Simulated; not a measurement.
Structure: an ordered 8-atom cell of AlB3Sb4 on the zincblende lattice (Cm), at its r2SCAN minimum. Space group Cm (No. 8), monoclinic; a = 12.899 Å, b = 3.858 Å, c = 6.777 Å, β = 99.7° in the conventional setting, 20.78 Å³ an atom. B has 4 Sb at 2.29–2.38 Å; B has 4 Sb at 2.29–2.37 Å; B has 4 Sb at 2.25–2.32 Å; Al has 4 Sb at 2.54–2.61 Å; Sb has 3 B at 2.36–2.37 Å and 1 Al at 2.61 Å; Sb has 4 B at 2.32–2.38 Å; Sb has 3 B at 2.29–2.30 Å and 1 Al at 2.57 Å; Sb has 2 B at 2.25–2.29 Å and 2 Al at 2.54 Å.

3 runs of the program on this cell differ in the functional (and in the settings that go with it). Levels are in eV from each run's valence top; v1 is the last filled band, c1 the first empty one.

Run A, mean stress -1.1 GPa (compression positive):
```
point     v2     v1    c1    c2
    Γ  -0.32   0.00  1.00  1.65
    C  -3.18  -2.23  1.65  2.00
   Y₂  -1.01  -0.43  0.74  1.28
```

Run B, mean stress 0.0 GPa (compression positive):
```
point     v2     v1    c1    c2
    Γ  -0.34   0.00  0.51  1.18
    C  -3.11  -2.21  1.25  1.60
   Y₂  -1.03  -0.44  0.34  0.80
```

Run C, mean stress +1.2 GPa (compression positive):
```
point     v2     v1    c1    c2
    Γ  -0.34   0.00  0.33  0.99
    C  -2.96  -2.09  1.06  1.39
   Y₂  -0.98  -0.39  0.21  0.60
```

Q: Match the runs to PBE, r2SCAN, HSE06.

A: A is HSE06, B is r2SCAN, C is PBE. In order of the gap: PBE 0.16, r2SCAN 0.29, HSE06 0.69 eV. The stress vanishes for r2SCAN, which relaxed the cell.

All values are calculated for a non-magnetic cell, which may be hypothetical.

Spin-orbit coupling is left out, which matters wherever the heavy atoms make up the band edges.

The program warns that its thresholds are loose for a hybrid's stress.

The meshes of the hybrids are coarse, so their gaps aren't converged to the digits shown.

Wall time of the runs with 8 atoms in the input: PBE band structure, 50 s; r2SCAN single point, 67 s; PBE relaxation, 2 min; r2SCAN relaxation, 3 min; HSE06 single point, 7.8 min. They ran on 4 threads of Intel Xeon at 2.5 GHz (Skylake/Cascade Lake). Launch command: `dft run input.yaml --threads 4 --pin off --max-ram 6451MiB --backend cpu --events-out ev --progress --plain --runs-dir out`. Each time covers all that its run computed. The hosts were shared, so the times are rough. The program was a development build.
